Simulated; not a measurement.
Input, command and steps of a relaxation.

```yaml
crystal:
  lattice:
    - [4.0090267975, 0.0, 0.0]
    - [-2.0045133987, 3.4719190511, 0.0]
    - [0.0, 0.0, 16.3725490573]
  atoms:
    - { symbol: "Y", position: [0.0, 0.0, 0.0] }
    - { symbol: P, position: [0.6666666667, 0.3333333333, 0.1] }
    - { symbol: "Y", position: [0.3333333333, 0.6666666667, 0.2] }
    - { symbol: P, position: [0.0, 0.0, 0.3] }
    - { symbol: "Y", position: [0.6666666667, 0.3333333333, 0.4] }
    - { symbol: P, position: [0.3333333333, 0.6666666667, 0.5] }
    - { symbol: "Y", position: [0.0, 0.0, 0.6] }
    - { symbol: P, position: [0.3333333333, 0.6666666667, 0.7] }
    - { symbol: "Y", position: [0.6666666667, 0.3333333333, 0.8] }
    - { symbol: P, position: [0.3333333333, 0.6666666667, 0.9] }
basis:
  ecutwfc: 420
kpoints:
  mp_grid: { grid: [12, 12, 3] }
hamiltonian:
  xc: pbe
scf:
  occupations: { method: gaussian, width: 0.1 }
output:
  forces: true
  stress: true
  eigenvalues: true
  populations: true
relax:
  adjacent_minimum: "off"
  f_tol: 0.01
  max_steps: 45
  cell: { stress_tol: 0.05 }
```

```bash
dft run input.yaml --threads 1 --pin off --max-ram 2560MiB --backend cpu --events-out ev --progress --plain --runs-dir out
```

Level of theory: DFT PBE, scalar-relativistic, plane waves, PAW.

Of 6 frames 6 are shown, positions in Å and forces in eV/Å; the SCF threshold varies from step to step. Steps run on the plane waves of an earlier cell, with a Pulay correction in the pressure. The basis is chosen afresh for the last frame, the zero of the energies, and can be on the way; energy and pressure step there, also at an unchanged geometry. The mark taken_back stands on steps that the optimiser undid.

```xyz
10
Lattice="4.0090 0.0000 0.0000 -2.0045 3.4719 0.0000 0.0000 0.0000 16.3725" Properties=species:S:1:pos:R:3:forces:R:3 pbc="T T T" step=1 free_energy_over_end_meV_per_atom=3.42 pressure_GPa=-0.03
Y     0.0000    0.0000    0.0000    0.0000    0.0000    0.0700
P     2.0045    1.1573    1.6373    0.0000    0.0000   -0.0390
Y     0.0000    2.3146    3.2745    0.0000    0.0000    0.0000
P     0.0000    0.0000    4.9118    0.0000    0.0000    0.0390
Y     2.0045    1.1573    6.5490    0.0000    0.0000   -0.0700
P     0.0000    2.3146    8.1863    0.0000    0.0000   -0.2990
Y     0.0000    0.0000    9.8235    0.0000    0.0000   -0.0550
P     0.0000    2.3146   11.4608    0.0000    0.0000    0.0000
Y     2.0045    1.1573   13.0980    0.0000    0.0000    0.0550
P     0.0000    2.3146   14.7353    0.0000    0.0000    0.2990
10
Lattice="3.9570 0.0000 0.0000 -1.9785 3.4268 0.0000 0.0000 0.0000 16.7578" Properties=species:S:1:pos:R:3:forces:R:3 pbc="T T T" step=2 free_energy_over_end_meV_per_atom=14.73 pressure_GPa=0.54 taken_back
Y     0.0000    0.0000    0.1374    0.0000    0.0000   -0.3420
P     1.9785    1.1423    1.7266    0.0000    0.0000    0.1890
Y     0.0000    2.2845    3.3516    0.0000    0.0000    0.0000
P     0.0000    0.0000    4.9765    0.0000    0.0000   -0.1890
Y     1.9785    1.1423    6.5657    0.0000    0.0000    0.3420
P     0.0000    2.2845    8.1806    0.0000    0.0000    0.5810
Y     0.0000    0.0000    9.9456    0.0000    0.0000    0.2300
P     0.0000    2.2845   11.7304    0.0000    0.0000    0.0000
Y     1.9785    1.1423   13.5153    0.0000    0.0000   -0.2300
P     0.0000    2.2845   15.2803    0.0000    0.0000   -0.5810
10
Lattice="3.9879 0.0000 0.0000 -1.9940 3.4537 0.0000 0.0000 0.0000 16.5494" Properties=species:S:1:pos:R:3:forces:R:3 pbc="T T T" step=3 free_energy_over_end_meV_per_atom=0.03 pressure_GPa=0.03
Y     0.0000    0.0000    0.0348    0.0000    0.0000   -0.0160
P     1.9940    1.1512    1.6691    0.0000    0.0000    0.0150
Y     0.0000    2.3024    3.3099    0.0000    0.0000    0.0000
P     0.0000    0.0000    4.9507    0.0000    0.0000   -0.0150
Y     1.9940    1.1512    6.5849    0.0000    0.0000    0.0160
P     0.0000    2.3024    8.2195    0.0000    0.0000   -0.0400
Y     0.0000    0.0000    9.9012    0.0000    0.0000    0.0150
P     0.0000    2.3024   11.5846    0.0000    0.0000    0.0000
Y     1.9940    1.1512   13.2679    0.0000    0.0000   -0.0150
P     0.0000    2.3024   14.9496    0.0000    0.0000    0.0400
10
Lattice="3.9870 0.0000 0.0000 -1.9935 3.4528 0.0000 0.0000 0.0000 16.5626" Properties=species:S:1:pos:R:3:forces:R:3 pbc="T T T" step=4 free_energy_over_end_meV_per_atom=0.01 pressure_GPa=0.01
Y     0.0000    0.0000    0.0370    0.0000    0.0000   -0.0120
P     1.9935    1.1509    1.6724    0.0000    0.0000    0.0080
Y     0.0000    2.3019    3.3125    0.0000    0.0000    0.0000
P     0.0000    0.0000    4.9526    0.0000    0.0000   -0.0080
Y     1.9935    1.1509    6.5881    0.0000    0.0000    0.0120
P     0.0000    2.3019    8.2210    0.0000    0.0000   -0.0090
Y     0.0000    0.0000    9.9078    0.0000    0.0000    0.0080
P     0.0000    2.3019   11.5938    0.0000    0.0000    0.0000
Y     1.9935    1.1509   13.2798    0.0000    0.0000   -0.0080
P     0.0000    2.3019   14.9666    0.0000    0.0000    0.0090
10
Lattice="3.9874 0.0000 0.0000 -1.9937 3.4532 0.0000 0.0000 0.0000 16.5619" Properties=species:S:1:pos:R:3:forces:R:3 pbc="T T T" step=5 free_energy_over_end_meV_per_atom=0.00 pressure_GPa=0.00
Y     0.0000    0.0000    0.0360    0.0000    0.0000    0.0000
P     1.9937    1.1511    1.6729    0.0000    0.0000    0.0000
Y     0.0000    2.3021    3.3124    0.0000    0.0000    0.0000
P     0.0000    0.0000    4.9518    0.0000    0.0000    0.0000
Y     1.9937    1.1511    6.5887    0.0000    0.0000    0.0000
P     0.0000    2.3021    8.2201    0.0000    0.0000    0.0010
Y     0.0000    0.0000    9.9082    0.0000    0.0000   -0.0010
P     0.0000    2.3021   11.5933    0.0000    0.0000    0.0000
Y     1.9937    1.1511   13.2784    0.0000    0.0000    0.0010
P     0.0000    2.3021   14.9665    0.0000    0.0000   -0.0010
10
Lattice="3.9874 0.0000 0.0000 -1.9937 3.4532 0.0000 0.0000 0.0000 16.5619" Properties=species:S:1:pos:R:3:forces:R:3 pbc="T T T" step=6 free_energy_over_end_meV_per_atom=0.00 pressure_GPa=0.00
Y     0.0000    0.0000    0.0360    0.0000    0.0000    0.0000
P     1.9937    1.1511    1.6729    0.0000    0.0000    0.0000
Y     0.0000    2.3021    3.3124    0.0000    0.0000    0.0000
P     0.0000    0.0000    4.9518    0.0000    0.0000    0.0000
Y     1.9937    1.1511    6.5887    0.0000    0.0000    0.0000
P     0.0000    2.3021    8.2201    0.0000    0.0000    0.0010
Y     0.0000    0.0000    9.9082    0.0000    0.0000   -0.0010
P     0.0000    2.3021   11.5933    0.0000    0.0000    0.0000
Y     1.9937    1.1511   13.2784    0.0000    0.0000    0.0010
P     0.0000    2.3021   14.9665    0.0000    0.0000   -0.0010
```

The run took 3 min on 1 thread of Intel(R) Xeon(R) Platinum 8375C CPU @ 2.90GHz (Ice Lake), on a shared host, peak memory 0.76 GiB.